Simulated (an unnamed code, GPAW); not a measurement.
GaAs: GLLB-SC, run from Python

These are simulated results from GPAW 26.7.0, not measurements. The cell was built from a prototype and was relaxed with r2SCAN in plane waves (unnamed code). It may be hypothetical. It is a single sheet, repeated along a and b, with vacuum along c. All runs are without spin polarisation.

In-plane lattice: a = 3.994 Å, b = 3.994 Å, γ = 120.0°; thickness between the outer nuclei 0.52 Å. Ga has 3 As at 2.36 Å; As has 3 Ga at 2.36 Å.

GLLB-SC is a model potential. Its fundamental gap is the Kohn-Sham gap plus a derivative discontinuity, which the script evaluates at the band edges among the listed k points. Its total energy isn't variational and serves nothing here.

run.py reads:

```python
import json
from ase import Atoms
from gpaw import GPAW, PW, FermiDirac

atoms = Atoms(['Ga', 'As'],
              cell=[[3.99393372, 0.0, 0.0], [-1.99696686, 3.45884806, 0.0], [0.0, 0.0, 24.6]],
              scaled_positions=[[0.333333333, 0.666666667, 0.322845803], [0.666666667, 0.333333333, 0.343820863]],
              pbc=True)
calc = GPAW(mode=PW(400), xc='GLLBSC', kpts={'size': (6, 6, 1), 'gamma': True},
            occupations=FermiDirac(0.02), maxiter=100, legacy_gpaw=True, txt='gpaw.txt')
atoms.calc = calc
res = {'energy': atoms.get_potential_energy(force_consistent=True)}
res['electrons'] = calc.get_number_of_electrons()
res['k'] = calc.get_ibz_k_points().tolist()
res['levels'] = [calc.get_eigenvalues(kpt=i).tolist() for i in range(len(res['k']))]
points = [[0.0, 0.0, 0.0], [0.5, 0.0, 0.0], [0.333333, 0.333333, 0.0]]
bands = calc.fixed_density(kpts=points, symmetry='off', nbands=round(res['electrons']) // 2 + 6, convergence={'bands': -2}, txt='bands.txt')
res['points'] = [bands.get_eigenvalues(kpt=i).tolist() for i in range(len(points))]
homo, lumo = bands.get_homo_lumo()
potential = calc.hamiltonian.xc.response.calculate_discontinuity_potential(homo, lumo)
res['discontinuity'] = bands.hamiltonian.xc.response.calculate_discontinuity(potential)
json.dump(res, open('results.json', 'w'))
print('free energy (eV):', round(res['energy'], 5))
```

Command: `python run.py`.

The log gpaw.txt, trimmed of paths, versions and times, then the last line on the terminal. An iter line gives the energy in eV and the logarithms of the changes of orbitals (plane waves alone) and density (c: converged):

```
___ ___ ___ _ _ _
 |   |   |_  | | | |

 | | | | | . | | | |

 |__ |  _|___|_____|  26.7.0
 |___|_|

Input parameters:
  kpts: {gamma: True,
         size: (6, 6, 1)}
  maxiter: 100
  mode: {ecut: 400.0,
         name: pw}
  occupations: {fixmagmom: False,
                name: fermi-dirac,
                width: 0.02}
  xc: GLLBSC

System changes: positions, numbers, cell, pbc, initial_charges, initial_magmoms

Initialize ...

species:
  Ga:
    name:    Gallium
    Z:       31.0
    valence: 3
    core:    28
    charge:  0.0  # [|e|]
    compensation charges:
      type: gauss
      rc: 0.37  # [Å]
      lmax: 2
    cutoffs:
      filter: 2.06  # [Å]
      core: 4.02  # [Å]
    projectors
    | kind |    occ | energy [eV] | rcut [Å] |

    |------|--------|-------------|----------|

    |   4s |  2.000 |      -9.380 |    1.164 |

    |   4p |  1.000 |      -3.146 |    1.164 |

    |    s |        |      17.831 |    1.164 |

    |    p |        |      24.065 |    1.164 |

    |    d |        |       0.000 |    1.164 |

    Using partial waves for Ga as LCAO basis

  As:
    name:    Arsenic
    Z:       33.0
    valence: 5
    core:    28
    charge:  0.0  # [|e|]
    compensation charges:
      type: gauss
      rc: 0.33  # [Å]
      lmax: 2
    cutoffs:
      filter: 1.87  # [Å]
      core: 2.96  # [Å]
    projectors
    | kind |    occ | energy [eV] | rcut [Å] |

    |------|--------|-------------|----------|

    |   4s |  2.000 |     -16.478 |    1.058 |

    |   4p |  3.000 |      -7.456 |    1.058 |

    |    s |        |      10.734 |    1.058 |

    |    p |        |      19.755 |    1.058 |

    |    d |        |       0.000 |    1.058 |

    Using partial waves for As as LCAO basis

Reference energy: -114302.559724  # eV

Spin-paired calculation

Convergence criteria:
 Maximum [total energy] change in last 3 cyles: 0.0005 eV / valence electron
 Maximum integral of absolute [dens]ity change: 0.0001 electrons / valence electron
 Maximum integral of absolute [eigenst]ate change: 4e-08 eV^2 / valence electron
 Maximum number of scf [iter]ations: 100
 (Square brackets indicate name in SCF output, whereas a 'c' in
 the SCF output indicates the quantity has converged.)

Symmetries present (total): 2

  ( 1  0  0)  (-1  0  0)
  ( 0  1  0)  ( 1  1  0)
  ( 0  0  1)  ( 0  0  1)

36 k-points: 6 x 6 x 1 Monkhorst-Pack grid + [1/12,1/12,0.000000]
13 k-points in the irreducible part of the Brillouin zone
       k-points in crystal coordinates                weights
   0:     0.00000000    0.00000000    0.00000000          1/36
   1:     0.00000000    0.16666667    0.00000000          2/36
   2:     0.00000000    0.33333333    0.00000000          2/36
   3:     0.00000000    0.50000000    0.00000000          1/36
   4:     0.16666667    0.00000000    0.00000000          4/36
   5:     0.16666667    0.16666667    0.00000000          4/36
   6:     0.16666667    0.50000000    0.00000000          4/36
   7:     0.33333333   -0.16666667    0.00000000          2/36
   8:     0.33333333    0.00000000    0.00000000          4/36
   9:     0.33333333    0.33333333    0.00000000          2/36
          ...
  12:     0.50000000    0.50000000    0.00000000          2/36

Wave functions: Plane wave expansion
  Cutoff energy: 400.000 eV
  Number of coefficients (min, max): 6114, 6237
  Pulay-stress correction: 0.000000 eV/Ang^3 (de/decut=0.000000)
  Using FFTW library
  ScaLapack parameters: grid=1x1, blocksize=None
  Wavefunction extrapolation:
    Improved wavefunction reuse through dual PAW basis

Occupation numbers: Fermi-Dirac:
  width: 0.0200  # eV

Eigensolver
   Davidson(niter=2)

Densities:
  Coarse grid: 20*20*120 grid
  Fine grid: 40*40*240 grid
  Total Charge: 0.000000

Density mixing:
  Method: separate
  Backend: msr1
  Linear mixing parameter: 0.05
  old densities: 10
  Width of damping distribution: 1.1
  Damping of long wavelength oscillations: 20

Hamiltonian:
  XC and Coulomb potentials evaluated on a 40*40*240 grid
  Using the GLLBSC Exchange-Correlation functional
  External potential:
    NoExternalPotential

XC parameters: GLLBSC functional being used consists of
  -----------------------------------------------------------------------
  | Weight | Module     | Description                                   |

  -----------------------------------------------------------------------
  |  1.000 | SCREENING  | GGA_X_PBE_SOL with 2 nearest neighbor stencil |

  |  1.000 | RESPONSE   | eps=0.0500 eV                                 |

  |  1.000 | XC         | GGA_C_PBE_SOL with 2 nearest neighbor stencil |

  -----------------------------------------------------------------------

Total number of cores used: 1

Number of atoms: 2
Number of atomic orbitals: 8
Number of bands in calculation: 8
Number of valence electrons: 8
Bands to converge: occupied

... initialized

Initializing position-dependent things.

Density initialized from atomic densities
Creating initial wave functions:
  8 bands from LCAO basis set
Positions:
   0 Ga    -0.000000    2.305899    7.942007    ( 0.0000,  0.0000,  0.0000)
   1 As     1.996967    1.152949    8.457993    ( 0.0000,  0.0000,  0.0000)

Unit cell:
           periodic     x           y           z      points  spacing
  1. axis:    yes    3.993934    0.000000    0.000000    20     0.1729
  2. axis:    yes   -1.996967    3.458848    0.000000    20     0.1729
  3. axis:    yes    0.000000    0.000000   24.600000   120     0.2050

  Lengths:   3.993934   3.993934  24.600000
  Angles:   90.000000  90.000000 120.000000

Effective grid spacing dv^(1/3) = 0.1920

iter:   1    -7.838334
iter:   2    -8.112176   -1.23  -0.70
iter:   3    -7.545308   -1.31  -0.71
iter:   4    -7.612330   -2.16  -1.12
iter:   5    -7.799504   -1.97  -1.21
iter:   6    -7.745979   -2.61  -1.43
iter:   7    -7.746739   -3.55  -1.69
iter:   8    -7.762364   -3.90  -1.71
iter:   9    -7.778569   -3.69  -1.99
iter:  10    -7.771986   -4.94  -2.47
iter:  11    -7.774684   -4.76  -2.51
iter:  12    -7.773054c  -5.56  -2.95
iter:  13    -7.772060c  -6.11  -3.36
iter:  14    -7.771740c  -6.67  -3.91
iter:  15    -7.771827c  -7.32  -4.39c
iter:  16    -7.771879c  -7.82c -4.73c

Converged after 16 iterations.

Energy contributions relative to reference atoms: (reference = -114302.559724)

Kinetic:        +39.610682
Potential:      -35.914744
External:        +0.000000
XC:             -11.765707
Entropy (-ST):   -0.000000
Local:           +0.297891
SIC:             +0.000000
--------------------------
Free energy:     -7.771879
Extrapolated:    -7.771879

GLLBSC response reference energy: -5.07976 eV (from HOMO)

Showing only first 2 kpts
 Kpt  Band  Eigenvalues  Occupancy
  0     2     -5.09575    2.00000
  0     3     -5.09570    2.00000
  0     4     -3.41748    0.00000
  0     5     -0.81648    0.00000

  1     2     -6.54624    2.00000
  1     3     -5.56228    2.00000
  1     4     -2.08042    0.00000
  1     5     -0.76292    0.00000

Fermi level: -4.06304

Gap: 1.662 eV
Transition (v -> c):
  (s=0, k=9, n=3, [0.33, 0.33, 0.00]) -> (s=0, k=0, n=4, [0.00, 0.00, 0.00])
Direct/indirect transitions are different
Direct gap: 1.678 eV
Transition at: (s=0, k=0, n=3, [0.00, 0.00, 0.00])

free energy (eV): -7.77188
```

The gap in the log is over the mesh alone; results.json adds the listed points. GLLB-SC gives a gap of 2.32 eV (1.662 eV Kohn-Sham over the listed points plus 0.661 eV discontinuity). On the same cell, plane-wave PBE (unnamed code, 12×12×1 k points and the special points) gives a gap of 1.20 eV and r2SCAN a gap of 1.67 eV; on shared hosts these took about 19 and 46 core-seconds on the 2-atom cell. Semilocal gaps usually lie below measured ones.

The runs are scalar-relativistic, without spin-orbit coupling.
